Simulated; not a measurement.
# TiSe2 (fluorite type): the cost of one run

Method: DFT PBE, scalar-relativistic.

## (1) The starting structure

It takes space group Fm-3m (No. 225, cubic). Conventional cell: a = 5.841 Å, b = 5.841 Å, c = 5.841 Å, α = 90.00°, β = 90.00°, γ = 90.00°. Around Ti (site symmetry m-3m) lie 8 Se at 2.53 Å. Around Se (site symmetry -43m) lie 4 Ti at 2.53 Å.

As a file:

```cif
data_structure
_symmetry_space_group_name_H-M 'P 1'
_symmetry_Int_Tables_number 1
_cell_length_a 4.1301
_cell_length_b 4.1301
_cell_length_c 4.1301
_cell_angle_alpha 60.000
_cell_angle_beta 60.000
_cell_angle_gamma 60.000
_cell_volume 49.82
loop_
_atom_site_label
_atom_site_type_symbol
_atom_site_fract_x
_atom_site_fract_y
_atom_site_fract_z
_atom_site_occupancy
Ti1 Ti 0.00000 0.00000 0.00000 1
Se1 Se 0.25000 0.25000 0.25000 1
Se2 Se 0.75000 0.75000 0.75000 1
```

Atoms are numbered in the order of the input: Ti1, Se2, Se3.

## (2) Relaxing the guess with PAW

Contents of input.yaml:

```yaml
crystal:
  lattice:
    - [0.0, 2.9204086592, 2.9204086592]
    - [2.9204086592, 0.0, 2.9204086592]
    - [2.9204086592, 2.9204086592, 0.0]
  atoms:
    - { symbol: Ti, position: [0.0, 0.0, 0.0] }
    - { symbol: Se, position: [0.25, 0.25, 0.25] }
    - { symbol: Se, position: [0.75, 0.75, 0.75] }
kpoints:
  mp_grid: { grid: [11, 11, 11] }
scf:
  occupations: { method: fermi_dirac, width: 0.03 }
hamiltonian:
  xc: pbe
  pseudopotentials: { kind: paw }
output:
  forces: true
  stress: true
relax:
  f_tol: 0.005
  max_steps: 80
  cell: {}
```

Launch:

```console
$ dft run input.yaml --threads 1 --pin off --max-ram 3072MiB --backend cpu --events-out ev --progress --plain --runs-dir out
```

**Question.** How long does this run take on 1 thread of Arm Neoverse V2, shared host?

About 27 s.
